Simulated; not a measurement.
input.yaml

```yaml
crystal:
  lattice:
    - [2.5563128606, 0.0, 0.0]
    - [0.0, 2.5563128606, 0.0]
    - [0.0, 0.0, 2.5563128606]
  atoms:
    - { symbol: Ti, position: [0.0, 0.0, 0.0] }
hamiltonian:
  xc: lda
  pseudopotentials:
    kind: paw
    paw:
      Ti: "pseudopotentials/Ti.paw"
basis:
  ecutwfc: 420
  fft_grid_basis: typed
kpoints:
  mp_grid: { grid: [20, 20, 20], shift: [0, 0, 0] }
magnetization:
  spin_polarized: false
scf:
  occupations: { method: fermi_dirac, width: 0.1 }
```

Output

```
Warning: the record states the generating functional pbe (its physics header spells it `PBE`), which answers neither for hamiltonian.xc's functional nor for the lda family's — results may be inconsistent (PPs are generated against a specific XC)
Engine: dft, aarch64-unknown-linux-gnu
Pseudopotentials: kind: paw
Pseudopotential: Ti, paw, valence charge 12, recommended cutoff 420 eV (normal) 
Functional definition: SPW92
  exchange = slater_x
  correlation = pw_c
Crystal: 1 atoms, lattice volume = 16.705 Å³
Basis set: ecut = 420 eV, 341 PW (Γ)
Bands: 10, of which v1, the nominal top of the filled ones, is band 6 counted from 1 (5 counted from 0)
Symmetry: 48 space group operations
Space group: Pm-3m (ITA 221), of the structure as read, at distance tolerance 2.6e-5 Å
k-points: 286 of 8000
Non-local potential: Ti, projectors of the file, l = 0: 3, l = 1: 2, l = 2: 3, l = 3: 1
PAW form: soft (Blöchl's): semilocal exchange-correlation on the pseudo side does not see the compensation charge
PAW frozen core: Ti, regenerated for the run's functional, and the local potential with it (the file was generated under x = pbe(κ = 0.804, μ = 0.2195149727645171), c = pbe(β = 0.06672455060314922))
PAW one-centre angular grid: Ti, 590 points (default); XC on 64 Gauss nodes
Initial density: superposition of atomic densities (neutral atoms: chi_scale 0, normalization atom), corrected by the library's trained network
Initial wavefunctions: pseudopotential atomic-orbital guess
Functional: x = slater, c = lda
SCF iter   1: F=—  HF=-2449.546867 eV  |F-HF|=—  |Δ(HF+E_count)|=         —  Δρ=8.88e-3  dr2=1.63e-2  ethr=1.77e-3  ⟨swp⟩=4.8  Hψ=15920  notcnv=0
SCF iter   2: F=—  HF=-2449.543149 eV  |F-HF|=—  |Δ(HF+E_count)|=   3.72e-3  Δρ=5.36e-3  dr2=5.34e-3  ethr=1.36e-4  ⟨swp⟩=1.1  Hψ=5208  notcnv=0
SCF iter   3: F=—  HF=-2449.541606 eV  |F-HF|=—  |Δ(HF+E_count)|=   1.54e-3  Δρ=1.39e-3  dr2=3.48e-4  ethr=4.45e-5  ⟨swp⟩=1.3  Hψ=3005  notcnv=0
SCF iter   4: F=—  HF=-2449.541491 eV  |F-HF|=—  |Δ(HF+E_count)|=   1.16e-4  Δρ=3.20e-4  dr2=1.31e-5  ethr=2.90e-6  ⟨swp⟩=2.8  Hψ=4780  notcnv=0
SCF iter   5: F=—  HF=-2449.541493 eV  |F-HF|=—  |Δ(HF+E_count)|=   1.96e-6  Δρ=3.90e-5  dr2=1.95e-7  ethr=1.09e-7  ⟨swp⟩=2.6  Hψ=4179  notcnv=0
SCF iter   6: F=-2449.541493 eV  HF=-2449.541493 eV  |F-HF|=9.91e-11  |Δ(HF+E_count)|=   1.19e-8  Δρ=2.31e-6  dr2=5.57e-10  ethr=8.33e-10  ⟨swp⟩=2.1  Hψ=5828  notcnv=0
SCF 1 converged in 6 iterations: F = -2449.541493 eV  dr2 = 5.57e-10
SCF converged after 6 iterations
Free energy (F): -2449.541493 eV
Harris-Foulkes:  -2449.541493 eV  (|F-HF|=9.91e-11)
Internal energy: -2449.474372 eV  (E = F + TS)
E sigma→0 (E₀):  -2449.507932 eV
Entropy (-TS):   -0.067121 eV (-67.121 meV/atom)
Fermi energy:    13.478138 eV
--- Per-component energies (eV) ---
  E_band       = -149.052493
  E_kinetic    = 276.043278
  E_local      = -840.793029  (includes V_loc(G=0)·N_el)
  E_nonlocal   = 14.546204
  E_hartree    = 348.798902
  E_xc         = -96.975753
  E_vxc        = -122.067091  (∫ρ·V_xc dr)
  E_paw        = -1000.685464  (= ΣΔE_a)
  E_vpaw       = -174.380611  (= ΣTr[D̂ρ^β])
  E_aug_tail   = 0.000118  (compensation charges beyond the density's cutoff)
  E_ewald      = -1150.734579
  E_core_change = 0.325950  (= ΣΔE_core)
  E_smearing   = -0.067121  (= −TS)
  E_closure    = 0.000000  (closes the sum)
  Σ components = -2449.541493   (vs F -2449.541493, Δ=0.00e0)
```

Run time: the run behind this took 1.5 s of wall time on 2 threads (processor not recorded). The program was a development build.
